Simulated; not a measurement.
# LaNbO4 (scheelite): other levels of theory at one geometry, part 2 of 2

Aim: keep the cell of LaNbO4 (scheelite) fixed and change the level of theory, to see how the gap and the pressure move.

DFT at several levels, plane waves, PAW.

### 4 PBEsol

Contents of input.yaml:

```yaml
crystal:
  lattice:
    - [-2.7161015597, 2.7161015597, 5.8699776573]
    - [2.7161015597, -2.7161015597, 5.8699776573]
    - [2.7161015597, 2.7161015597, -5.8699776573]
  atoms:
    - { symbol: Nb, position: [0.25, 0.75, 0.5] }
    - { symbol: Nb, position: [0.5, 0.5, 0.0] }
    - { symbol: La, position: [0.75, 0.25, 0.5] }
    - { symbol: La, position: [0.0, 0.0, 0.0] }
    - { symbol: O, position: [0.0892758293, 0.993150848, 0.4124234546] }
    - { symbol: O, position: [0.5807273934, 0.6768523747, 0.5875765454] }
    - { symbol: O, position: [0.743150848, 0.8307273934, 0.4038750187] }
    - { symbol: O, position: [0.4268523747, 0.3392758293, 0.5961249813] }
    - { symbol: O, position: [0.6607241707, 0.256849152, 0.0875765454] }
    - { symbol: O, position: [0.1692726066, 0.5731476253, 0.9124234546] }
    - { symbol: O, position: [0.006849152, 0.4192726066, 0.0961249813] }
    - { symbol: O, position: [0.3231476253, 0.9107241707, 0.9038750187] }
basis:
  ecutwfc: 420
  ecutrho_ratio: 4
kpoints:
  mp_grid: { grid: [6, 6, 6] }
hamiltonian:
  xc: pbesol
scf:
  occupations: { method: gaussian, width: 0.05 }
output:
  forces: true
  stress: true
  eigenvalues: true
  populations: true
  hubbard: { sites: [{ species: La, l: f }] }
```

Command:

```
> dft run input.yaml --threads 4 --pin off --max-ram 8192MiB --backend cpu --events-out ev --progress --plain --runs-dir out
```

Standard output:

```text
Warning: RAYON_NUM_THREADS=4 ignored (pool sized by the plan → 4); use --threads N
La: projections on atomic orbitals take those of the free atom [Kr 4d10] 4f0 5s2 5p6 5d1 6s2, of charge +0.00 (hamiltonian.pseudopotentials.projection_atoms); the dataset's partial waves leave at most 1.9e-5 of an orbital's norm unspanned inside its sphere
Engine: dft, aarch64-unknown-linux-gnu
Pseudopotentials: kind: paw
Pseudopotential: Nb, paw, valence charge 13, recommended cutoff 420 eV (normal), Nb.paw
Pseudopotential: La, paw, valence charge 11, recommended cutoff 420 eV (normal), La.paw
Pseudopotential: O, paw, valence charge 6, recommended cutoff 420 eV (normal), O.paw
Functional definition: PBEsol
  exchange = pbesol_x
  correlation = pbesol_c
Crystal: 12 atoms, lattice volume = 173.216 Å³
Basis set: ecut = 420 eV, 3419 PW (Γ), exchange–correlation on 96×96×96 points (8 copies of the dense FFT grid, shifted against one another)
Bands: 60, of which v1, the nominal top of the filled ones, is band 48 counted from 1 (47 counted from 0)
Symmetry: 8 space group operations
Space group: I41/a (ITA 88), of the structure as read, at distance tolerance 5.6e-5 Å
k-points: 36 of 216
Non-local potential: Nb, projectors of the file, l = 0: 3, l = 1: 2, l = 2: 2, l = 3: 1
Non-local potential: La, projectors of the file, l = 0: 3, l = 1: 2, l = 2: 2, l = 3: 3
Non-local potential: O, projectors of the file, l = 0: 2, l = 1: 2, l = 2: 1
PAW form: soft (Blöchl's): semilocal exchange-correlation on the pseudo side does not see the compensation charge
PAW frozen core: Nb, regenerated for the run's functional, and the local potential with it (the file was generated under x = pbe(κ = 0.804, μ = 0.2195149727645171), c = pbe(β = 0.06672455060314922))
PAW frozen core: La, regenerated for the run's functional, and the local potential with it (the file was generated under x = pbe(κ = 0.804, μ = 0.2195149727645171), c = pbe(β = 0.06672455060314922))
PAW frozen core: O, regenerated for the run's functional, and the local potential with it (the file was generated under x = pbe(κ = 0.804, μ = 0.2195149727645171), c = pbe(β = 0.06672455060314922))
PAW one-centre angular grid: Nb, 590 points (default); XC on 64 Gauss nodes
PAW one-centre angular grid: La, 590 points (default); XC on 64 Gauss nodes
PAW one-centre angular grid: O, 110 points (default); XC on 64 Gauss nodes
Initial density: superposition of atomic densities (neutral atoms: chi_scale 0, normalization atom), corrected by the library's trained network
Initial wavefunctions: pseudopotential atomic-orbital guess
Functional: x = pbesol(κ = 0.804, μ = 0.12345679012345678), c = pbesol(β = 0.046)
SCF iter   1: F=—  HF=-25818.115963 eV  |F-HF|=—  |Δ(HF+E_count)|=         —  Δρ=1.63e-2  dr2=4.12e-1  ethr=1.77e-3  ⟨swp⟩=6.1  Hψ=8790  notcnv=0
preconditioner: auto → Resta (q_TF=auto, 2.473 Å⁻¹)  ε∞=5.7  [insulator: Δε(μ)=3.928 eV  Ē_g=11.358 eV  σ=0.050 eV  W_gap=1.00  n_scr=36 (ndim 8)  ℏωp=24.6 eV  f_vac=0.028  D(μ)=0.00/eV (n_scr^D=0)  ε∞_Penn≈5.7]
SCF iter   2: F=—  HF=-25818.037265 eV  |F-HF|=—  |Δ(HF+E_count)|=   7.87e-2  Δρ=5.62e-3  dr2=5.06e-2  ethr=4.29e-4  ⟨swp⟩=2.9  Hψ=4053  notcnv=0  defer=280
SCF iter   3: F=—  HF=-25818.028161 eV  |F-HF|=—  |Δ(HF+E_count)|=   9.10e-3  Δρ=1.43e-3  dr2=3.06e-3  ethr=5.27e-5  ⟨swp⟩=2.0  Hψ=2888  notcnv=0  defer=280
SCF iter   4: F=—  HF=-25818.028489 eV  |F-HF|=—  |Δ(HF+E_count)|=   3.28e-4  Δρ=3.19e-4  dr2=2.00e-4  ethr=3.18e-6  ⟨swp⟩=2.0  Hψ=3318  notcnv=0  defer=280
SCF iter   5: F=—  HF=-25818.028570 eV  |F-HF|=—  |Δ(HF+E_count)|=   8.10e-5  Δρ=7.95e-5  dr2=1.65e-5  ethr=2.08e-7  ⟨swp⟩=2.0  Hψ=2744  notcnv=0  defer=280
SCF iter   6: F=—  HF=-25818.028404 eV  |F-HF|=—  |Δ(HF+E_count)|=   1.66e-4  Δρ=2.38e-5  dr2=1.23e-6  ethr=1.72e-8  ⟨swp⟩=2.0  Hψ=3626  notcnv=0  defer=280
SCF iter   7: F=-25818.028405 eV  HF=-25818.028405 eV  |F-HF|=6.74e-8  |Δ(HF+E_count)|=   1.45e-6  Δρ=5.17e-6  dr2=5.43e-8  ethr=1.04e-10  ⟨swp⟩=14.4  Hψ=12890  notcnv=0
SCF 1 converged in 7 iterations: F = -25818.028405 eV  dr2 = 5.43e-8
SCF converged after 7 iterations
Free energy (F): -25818.028405 eV
Harris-Foulkes:  -25818.028405 eV  (|F-HF|=6.74e-8)
Internal energy: -25818.028405 eV  (E = F + TS)
E sigma→0 (E₀):  -25818.028405 eV
Fermi energy:    10.223156 eV
--- Per-component energies (eV) ---
  E_band       = -415.568635
  E_kinetic    = 2562.951305
  E_local      = -5509.246130  (includes V_loc(G=0)·N_el)
  E_nonlocal   = 816.645845
  E_hartree    = 1905.084946
  E_xc         = -1207.164027
  E_vxc        = -1465.237198  (∫ρ·V_xc dr)
  E_paw        = -17909.129160  (= ΣΔE_a)
  E_vpaw       = -630.872278  (= ΣTr[D̂ρ^β])
  E_aug_tail   = 0.019397  (compensation charges beyond the density's cutoff)
  E_ewald      = -6478.189321
  E_core_change = 0.998740  (= ΣΔE_core)
  E_smearing   = -0.000000  (= −TS)
  E_closure    = 0.000000  (closes the sum)
  Σ components = -25818.028405   (vs F -25818.028405, Δ=0.00e0)
--- Forces (eV/Å), atoms counted from 1 ---
  atom   1  Nb     0.00000000     0.00000000     0.00000000
  atom   2  Nb     0.00000000     0.00000000     0.00000000
  atom   3  La     0.00000000     0.00000000     0.00000000
  atom   4  La     0.00000000     0.00000000     0.00000000
  atom   5  O     -0.05210333     0.07202482    -0.06281274
  atom   6  O      0.05210333    -0.07202482    -0.06281274
  atom   7  O     -0.07202482    -0.05210333    -0.06281274
  atom   8  O      0.07202482     0.05210333    -0.06281274
  atom   9  O      0.05210333    -0.07202482     0.06281274
  atom  10  O     -0.05210333     0.07202482     0.06281274
  atom  11  O      0.07202482     0.05210333     0.06281274
  atom  12  O     -0.07202482    -0.05210333     0.06281274
  max |Σ_I F_I| component: 2.78e-17 eV/Å
--- Stress (GPa, compression-positive) ---
       -5.130165      -0.000000      -0.000000
        0.000000      -5.130165       0.000000
       -0.000000       0.000000      -5.126296
  P = ⅓ Tr σ = -5.1289 GPa (-51.289 kbar)
--- Band table (eV; the first three rows and the last of 36) ---
  k-point 0: bands = ["-45.6645", "-45.6617", "-22.0233", "-22.0233", "-22.0143", "-22.0143", "-22.0000", "-21.9537", "-21.4995", "-21.3975", "-8.4408", "-8.1966", "-7.9407", "-7.9407", "-7.7984", "-7.7984", "-7.6460", "-7.5030", "-4.9686", "-4.7783", "-4.7783", "-4.5316", "-4.5316", "-4.3810", "4.4145", "4.5432", "4.5432", "4.6508", "4.7758", "5.2465", "5.4001", "5.6862", "5.7664", "5.9324", "5.9324", "6.0793", "6.5308", "6.5911", "6.5911", "6.8889", "7.0032", "7.0032", "7.3193", "7.3193", "7.6079", "7.7268", "8.1427", "8.1427", "12.5511", "12.5985", "12.7731", "12.8299", "13.1717", "13.1717", "13.2188", "13.2188", "13.2826", "13.3881", "13.4122", "13.4122"]
  k-point 1: bands = ["-45.6643", "-45.6619", "-22.0242", "-22.0235", "-22.0218", "-22.0182", "-21.9937", "-21.9558", "-21.4844", "-21.4029", "-8.4242", "-8.4017", "-8.0127", "-7.8996", "-7.8539", "-7.6571", "-7.5976", "-7.3882", "-5.0266", "-4.7653", "-4.6714", "-4.6606", "-4.5695", "-4.2946", "4.3669", "4.4354", "4.6407", "4.8794", "5.1951", "5.1953", "5.4064", "5.5134", "5.6407", "5.6909", "6.0023", "6.1077", "6.3145", "6.4544", "6.6640", "6.9861", "6.9897", "7.1285", "7.1705", "7.4102", "7.7468", "7.8007", "7.9211", "8.0457", "12.4910", "12.5510", "12.7889", "12.8969", "13.1371", "13.2014", "13.2623", "13.2751", "13.3321", "13.3389", "13.4034", "13.4281"]
  k-point 2: bands = ["-45.6638", "-45.6624", "-22.0271", "-22.0255", "-22.0230", "-22.0216", "-21.9829", "-21.9623", "-21.4607", "-21.4209", "-8.4268", "-8.3387", "-8.1448", "-7.9150", "-7.7895", "-7.7256", "-7.5051", "-7.4114", "-5.0519", "-4.8439", "-4.7222", "-4.6366", "-4.4796", "-4.2417", "4.5183", "4.7029", "4.8628", "4.9558", "5.0456", "5.0907", "5.2847", "5.5932", "5.6227", "5.6709", "6.0345", "6.0834", "6.2828", "6.6182", "6.7604", "6.8320", "6.8447", "7.2117", "7.2279", "7.4790", "7.4966", "7.5556", "7.9208", "7.9958", "12.3533", "12.3937", "12.8066", "12.8463", "13.0983", "13.1185", "13.2317", "13.2851", "13.3108", "13.3806", "13.4057", "13.4133"]
  k-point 35: bands = ["-45.6631", "-45.6631", "-22.0334", "-22.0334", "-22.0042", "-22.0042", "-21.9815", "-21.9815", "-21.4434", "-21.4434", "-8.3970", "-8.3970", "-8.1899", "-8.1899", "-7.4872", "-7.4872", "-7.4316", "-7.4316", "-5.1917", "-5.1917", "-4.6776", "-4.6776", "-4.2514", "-4.2514", "4.3362", "4.3362", "5.0555", "5.0555", "5.0821", "5.0821", "5.1841", "5.1841", "5.3891", "5.3891", "6.3607", "6.3607", "6.4344", "6.4344", "6.6605", "6.6605", "7.0603", "7.0603", "7.5533", "7.5533", "7.7242", "7.7242", "8.1581", "8.1581", "12.3501", "12.3501", "12.8053", "12.8053", "12.8908", "12.8908", "13.3198", "13.3198", "13.3267", "13.3267", "13.3501", "13.3501"]
--- Löwdin populations: 12 sites ---
  site symbol       q [e]
     0     Nb     11.5295
     1     Nb     11.5295
     2     La     10.0173
     3     La     10.0173
     4      O      6.5649
     5      O      6.5649
     6      O      6.5649
     7      O      6.5649
     8      O      6.5649
     9      O      6.5649
    10      O      6.5649
    11      O      6.5649
  spilling = 0.004036 (of n_electrons = 96.000000)
--- Occupation matrices: 2 shells (Löwdin-built; ε = 2.00e-2, provisional) ---
  La2 f_4F: site group S4 (-4)
  La2 f_4F -      Tr n = 0.1353  λ = 0.011 0.017 0.017 0.017 0.019 0.019 0.036  [7× z3 0.14 E(0.57)]
  La3 f_4F: site group S4 (-4)
  La3 f_4F -      Tr n = 0.1353  λ = 0.011 0.017 0.017 0.017 0.019 0.019 0.036  [7× z3 0.14 E(0.57)]
  Tr n, λ and their labels are of the run-group-symmetrised matrices; stabiliser: 16 of 16 elements of G0×{1,Θ} (closed), max defect 7.2e-17 at τ = 4.2e-3
```

It took 8.1 s on 4 threads of Arm Neoverse V1, shared host; peak memory 0.79 GiB.

Read off: volume 14.435 Å³/atom, pressure -5.13 GPa, gap on the mesh 4.12 eV.

### 5 LDA

input.yaml, as its differences from that of step 4:

```diff
@@ -24,3 +24,3 @@
 hamiltonian:
-  xc: pbesol
+  xc: lda
 scf:
```

Command:

```
> dft run input.yaml --threads 4 --pin off --max-ram 8192MiB --backend cpu --events-out ev --progress --plain --runs-dir out
```

Standard output:

```text
Warning: RAYON_NUM_THREADS=4 ignored (pool sized by the plan → 4); use --threads N
La: projections on atomic orbitals take those of the free atom [Kr 4d10] 4f0 5s2 5p6 5d1 6s2, of charge +0.00 (hamiltonian.pseudopotentials.projection_atoms); the dataset's partial waves leave at most 1.9e-5 of an orbital's norm unspanned inside its sphere
Engine: dft, aarch64-unknown-linux-gnu
Pseudopotentials: kind: paw
Pseudopotential: Nb, paw, valence charge 13, recommended cutoff 420 eV (normal), Nb.paw
Pseudopotential: La, paw, valence charge 11, recommended cutoff 420 eV (normal), La.paw
Pseudopotential: O, paw, valence charge 6, recommended cutoff 420 eV (normal), O.paw
Functional definition: SPW92
  exchange = slater_x
  correlation = pw_c
Crystal: 12 atoms, lattice volume = 173.216 Å³
Basis set: ecut = 420 eV, 3419 PW (Γ)
Bands: 60, of which v1, the nominal top of the filled ones, is band 48 counted from 1 (47 counted from 0)
Symmetry: 8 space group operations
Space group: I41/a (ITA 88), of the structure as read, at distance tolerance 5.6e-5 Å
k-points: 36 of 216
Non-local potential: Nb, projectors of the file, l = 0: 3, l = 1: 2, l = 2: 2, l = 3: 1
Non-local potential: La, projectors of the file, l = 0: 3, l = 1: 2, l = 2: 2, l = 3: 3
Non-local potential: O, projectors of the file, l = 0: 2, l = 1: 2, l = 2: 1
PAW form: soft (Blöchl's): semilocal exchange-correlation on the pseudo side does not see the compensation charge
PAW frozen core: Nb, regenerated for the run's functional, and the local potential with it (the file was generated under x = pbe(κ = 0.804, μ = 0.2195149727645171), c = pbe(β = 0.06672455060314922))
PAW frozen core: La, regenerated for the run's functional, and the local potential with it (the file was generated under x = pbe(κ = 0.804, μ = 0.2195149727645171), c = pbe(β = 0.06672455060314922))
PAW frozen core: O, regenerated for the run's functional, and the local potential with it (the file was generated under x = pbe(κ = 0.804, μ = 0.2195149727645171), c = pbe(β = 0.06672455060314922))
PAW one-centre angular grid: Nb, 590 points (default); XC on 64 Gauss nodes
PAW one-centre angular grid: La, 590 points (default); XC on 64 Gauss nodes
PAW one-centre angular grid: O, 110 points (default); XC on 64 Gauss nodes
Initial density: superposition of atomic densities (neutral atoms: chi_scale 0, normalization atom), corrected by the library's trained network
Initial wavefunctions: pseudopotential atomic-orbital guess
Functional: x = slater, c = lda
SCF iter   1: F=—  HF=-25497.622658 eV  |F-HF|=—  |Δ(HF+E_count)|=         —  Δρ=1.76e-2  dr2=5.17e-1  ethr=1.77e-3  ⟨swp⟩=5.7  Hψ=8571  notcnv=0
preconditioner: auto → Resta (q_TF=auto, 2.473 Å⁻¹)  ε∞=5.8  [insulator: Δε(μ)=3.875 eV  Ē_g=11.200 eV  σ=0.050 eV  W_gap=1.00  n_scr=36 (ndim 8)  ℏωp=24.6 eV  f_vac=0.028  D(μ)=0.00/eV (n_scr^D=0)  ε∞_Penn≈5.8]
SCF iter   2: F=—  HF=-25497.523499 eV  |F-HF|=—  |Δ(HF+E_count)|=   9.92e-2  Δρ=7.09e-3  dr2=6.30e-2  ethr=5.38e-4  ⟨swp⟩=3.0  Hψ=4094  notcnv=0  defer=280
SCF iter   3: F=—  HF=-25497.510934 eV  |F-HF|=—  |Δ(HF+E_count)|=   1.26e-2  Δρ=2.47e-3  dr2=7.16e-3  ethr=6.57e-5  ⟨swp⟩=2.1  Hψ=2898  notcnv=0  defer=280
SCF iter   4: F=—  HF=-25497.509284 eV  |F-HF|=—  |Δ(HF+E_count)|=   1.65e-3  Δρ=4.10e-4  dr2=3.29e-4  ethr=7.46e-6  ⟨swp⟩=2.0  Hψ=3052  notcnv=0  defer=280
SCF iter   5: F=—  HF=-25497.509252 eV  |F-HF|=—  |Δ(HF+E_count)|=   3.16e-5  Δρ=8.20e-5  dr2=1.57e-5  ethr=3.42e-7  ⟨swp⟩=2.9  Hψ=3595  notcnv=0  defer=280
SCF iter   6: F=—  HF=-25497.509078 eV  |F-HF|=—  |Δ(HF+E_count)|=   1.74e-4  Δρ=1.87e-5  dr2=7.48e-7  ethr=1.63e-8  ⟨swp⟩=2.9  Hψ=4106  notcnv=0  defer=280
SCF iter   7: F=-25497.509078 eV  HF=-25497.509078 eV  |F-HF|=1.19e-8  |Δ(HF+E_count)|=   1.33e-7  Δρ=5.39e-6  dr2=5.43e-8  ethr=1.04e-10  ⟨swp⟩=14.8  Hψ=12003  notcnv=0
SCF 1 converged in 7 iterations: F = -25497.509078 eV  dr2 = 5.43e-8
SCF converged after 7 iterations
Free energy (F): -25497.509078 eV
Harris-Foulkes:  -25497.509078 eV  (|F-HF|=1.19e-8)
Internal energy: -25497.509078 eV  (E = F + TS)
E sigma→0 (E₀):  -25497.509078 eV
Fermi energy:    9.972758 eV
--- Per-component energies (eV) ---
  E_band       = -433.399481
  E_kinetic    = 2557.583596
  E_local      = -5526.030842  (includes V_loc(G=0)·N_el)
  E_nonlocal   = 839.351613
  E_hartree    = 1903.225298
  E_xc         = -1203.305935
  E_vxc        = -1462.827618  (∫ρ·V_xc dr)
  E_paw        = -17592.435503  (= ΣΔE_a)
  E_vpaw       = -647.955086  (= ΣTr[D̂ρ^β])
  E_aug_tail   = 0.019822  (compensation charges beyond the density's cutoff)
  E_ewald      = -6478.189321
  E_core_change = 2.272193  (= ΣΔE_core)
  E_smearing   = -0.000000  (= −TS)
  E_closure    = 0.000000  (closes the sum)
  Σ components = -25497.509078   (vs F -25497.509078, Δ=0.00e0)
--- Forces (eV/Å), atoms counted from 1 ---
  atom   1  Nb    -0.00000000     0.00000000     0.00000000
  atom   2  Nb     0.00000000     0.00000000     0.00000000
  atom   3  La     0.00000000     0.00000000     0.00000000
  atom   4  La     0.00000000     0.00000000     0.00000000
  atom   5  O     -0.10991783     0.16555573    -0.13442672
  atom   6  O      0.10991783    -0.16555573    -0.13442672
  atom   7  O     -0.16555573    -0.10991783    -0.13442672
  atom   8  O      0.16555573     0.10991783    -0.13442672
  atom   9  O      0.10991783    -0.16555573     0.13442672
  atom  10  O     -0.10991783     0.16555573     0.13442672
  atom  11  O      0.16555573     0.10991783     0.13442672
  atom  12  O     -0.16555573    -0.10991783     0.13442672
  max |Σ_I F_I| component: 4.16e-17 eV/Å
--- Stress (GPa, compression-positive) ---
       -9.054447       0.000000       0.000000
       -0.000000      -9.054447       0.000000
       -0.000000       0.000000      -9.063866
  P = ⅓ Tr σ = -9.0576 GPa (-90.576 kbar)
--- Band table (eV; the first three rows and the last of 36) ---
  k-point 0: bands = ["-45.8433", "-45.8405", "-22.2231", "-22.2231", "-22.2139", "-22.2139", "-22.1952", "-22.1488", "-21.7110", "-21.6094", "-8.5004", "-8.2249", "-7.9838", "-7.9838", "-7.8414", "-7.8414", "-7.6622", "-7.5044", "-5.1393", "-4.9196", "-4.9196", "-4.6721", "-4.6721", "-4.5125", "4.1617", "4.3021", "4.3021", "4.3948", "4.5247", "5.0030", "5.1415", "5.4332", "5.5380", "5.7019", "5.7019", "5.8367", "6.2964", "6.3445", "6.3445", "6.6439", "6.7634", "6.7634", "7.0842", "7.0842", "7.3708", "7.4869", "7.9052", "7.9052", "12.2846", "12.3301", "12.5053", "12.5665", "12.8897", "12.8897", "12.9313", "12.9313", "12.9941", "13.1117", "13.1231", "13.1231"]
  k-point 1: bands = ["-45.8431", "-45.8407", "-22.2239", "-22.2233", "-22.2214", "-22.2174", "-22.1894", "-22.1510", "-21.6959", "-21.6148", "-8.4822", "-8.4468", "-8.0556", "-7.9390", "-7.8994", "-7.6805", "-7.6067", "-7.3962", "-5.1975", "-4.9079", "-4.8113", "-4.8073", "-4.7133", "-4.4229", "4.1147", "4.1852", "4.3985", "4.6318", "4.9508", "4.9509", "5.1571", "5.2777", "5.3913", "5.4475", "5.7698", "5.8702", "6.0700", "6.2164", "6.4200", "6.7494", "6.7506", "6.8888", "6.9291", "7.1728", "7.5077", "7.5629", "7.6824", "7.8076", "12.2250", "12.2831", "12.5204", "12.6289", "12.8550", "12.9206", "12.9764", "12.9896", "13.0497", "13.0516", "13.1149", "13.1394"]
  k-point 2: bands = ["-45.8426", "-45.8412", "-22.2267", "-22.2250", "-22.2222", "-22.2214", "-22.1787", "-22.1576", "-21.6724", "-21.6328", "-8.4709", "-8.4011", "-8.1955", "-7.9600", "-7.8203", "-7.7376", "-7.5186", "-7.4233", "-5.2225", "-5.0010", "-4.8641", "-4.7833", "-4.6123", "-4.3669", "4.2712", "4.4509", "4.6163", "4.7134", "4.8079", "4.8471", "5.0386", "5.3560", "5.3814", "5.4221", "5.8006", "5.8394", "6.0420", "6.3766", "6.5198", "6.5892", "6.6057", "6.9712", "6.9864", "7.2396", "7.2586", "7.3156", "7.6824", "7.7584", "12.0885", "12.1275", "12.5341", "12.5789", "12.8223", "12.8378", "12.9489", "12.9976", "13.0215", "13.0917", "13.1171", "13.1277"]
  k-point 35: bands = ["-45.8419", "-45.8419", "-22.2331", "-22.2331", "-22.2040", "-22.2040", "-22.1768", "-22.1768", "-21.6551", "-21.6551", "-8.4438", "-8.4438", "-8.2467", "-8.2467", "-7.4925", "-7.4925", "-7.4428", "-7.4428", "-5.3660", "-5.3660", "-4.8298", "-4.8298", "-4.3776", "-4.3776", "4.0768", "4.0768", "4.8150", "4.8150", "4.8384", "4.8384", "4.9508", "4.9508", "5.1449", "5.1449", "6.1151", "6.1151", "6.1936", "6.1936", "6.4183", "6.4183", "6.8241", "6.8241", "7.3147", "7.3147", "7.4889", "7.4889", "7.9203", "7.9203", "12.0875", "12.0875", "12.5423", "12.5423", "12.6098", "12.6098", "13.0299", "13.0299", "13.0390", "13.0390", "13.0619", "13.0619"]
--- Löwdin populations: 12 sites ---
  site symbol       q [e]
     0     Nb     11.5421
     1     Nb     11.5421
     2     La     10.0339
     3     La     10.0339
     4      O      6.5576
     5      O      6.5576
     6      O      6.5576
     7      O      6.5576
     8      O      6.5576
     9      O      6.5576
    10      O      6.5576
    11      O      6.5576
  spilling = 0.004035 (of n_electrons = 96.000000)
--- Occupation matrices: 2 shells (Löwdin-built; ε = 2.00e-2, provisional) ---
  La2 f_4F: site group S4 (-4)
  La2 f_4F -      Tr n = 0.1365  λ = 0.011 0.017 0.017 0.017 0.019 0.019 0.036  [7× z3 0.14 E(0.57)]
  La3 f_4F: site group S4 (-4)
  La3 f_4F -      Tr n = 0.1365  λ = 0.011 0.017 0.017 0.017 0.019 0.019 0.036  [7× z3 0.14 E(0.57)]
  Tr n, λ and their labels are of the run-group-symmetrised matrices; stabiliser: 16 of 16 elements of G0×{1,Θ} (closed), max defect 7.1e-17 at τ = 4.2e-3
```

Wall time 8.1 s (4 threads of Arm Neoverse V1, shared host); peak memory 0.76 GiB.

This gives: volume 14.435 Å³/atom, pressure -9.06 GPa, mesh gap 4.10 eV.

### 6 The ladder

The summary covers parts 1 to 2.

| level | mesh | gap on the mesh (eV) | pressure (GPa) | time |
| --- | --- | --- | --- | --- |
| PBE | 6×6×6 | 4.16 | 0.0 | 42 s* |
| LDA | 6×6×6 | 4.10 | -9.1 | 8.1 s |
| PBEsol | 6×6×6 | 4.12 | -5.1 | 8.1 s |
| PBE+SOC | 6×6×6 | 4.15 | 0.0 | 99 s* |
| r²SCAN | 6×6×6 | 4.62 | -2.8 | 20 s |

Times are on 4 threads of Arm Neoverse V1, shared host. * Includes bands or densities of states.

The pressure runs from -9.1 GPa (LDA) to 0.0 GPa (PBE); a negative pressure means that level wants a smaller cell, a positive one a larger cell. The gap is widest with r²SCAN (4.62 eV) and narrowest with LDA (4.10 eV). Spin–orbit coupling alone moves the gap by -0.00 eV. Total energies of different levels have different zeros and can't be compared.
